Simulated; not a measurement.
Is this PbSe structure stable?

It was reached by relaxing an invented guess, and it needn't be the stable form of this composition.

Theory: DFT PBE, scalar-relativistic, plane waves, PAW. Plane waves to 420 eV, a 6×6×4 mesh through Γ for the 4-atom cell and 0.02 eV Gaussian smearing; no spin polarisation.

```cif
data_structure
_symmetry_space_group_name_H-M 'P 1'
_symmetry_Int_Tables_number 1
_cell_length_a 4.2672
_cell_length_b 4.2672
_cell_length_c 7.9277
_cell_angle_alpha 90.000
_cell_angle_beta 90.000
_cell_angle_gamma 120.000
_cell_volume 125.02
loop_
_atom_site_label
_atom_site_type_symbol
_atom_site_fract_x
_atom_site_fract_y
_atom_site_fract_z
_atom_site_occupancy
Pb1 Pb 0.66667 0.33333 0.22786 1
Pb2 Pb 0.33333 0.66667 0.72786 1
Se1 Se 0.00000 0.00000 0.52199 1
Se2 Se 0.00000 0.00000 0.02199 1
```

The zero of energy is the elements' standard structures at the same level; no fitted shifts are applied.

Q: These tests were run: energy against the elements; phonons on a 2×2×1 q mesh. What do they show?

A:

```json
{"test": "energy against the elements", "result": "−0.488 eV/atom"}
{"test": "phonons on a 2×2×1 q mesh", "result": "no imaginary mode on the mesh, but the interpolation dips to 6i cm⁻¹ between its points"}
```

It fails none of these tests. Other phases of the system weren't compared here, so this isn't yet thermodynamic stability.

These runs have no spin–orbit coupling, which can matter for Pb. The reference form of Se is held partly by dispersion forces, which this level lacks. The run for the phonons used a 6×6×4 k mesh.

Wall time of the runs, where recorded: PBE single point (4 atoms), 5.7 s; PBE cell relaxation (4 atoms), 20 s; PBE phonon run, 8.6 min. They ran on one thread of Arm Neoverse V1. Launch command: `dft run input.yaml --threads 1 --pin off --max-ram 3072MiB --backend cpu --events-out ev --progress --plain --runs-dir out`. The times give a sense of scale, and aren't a controlled comparison. The hosts were shared with other jobs. The program was a development build.
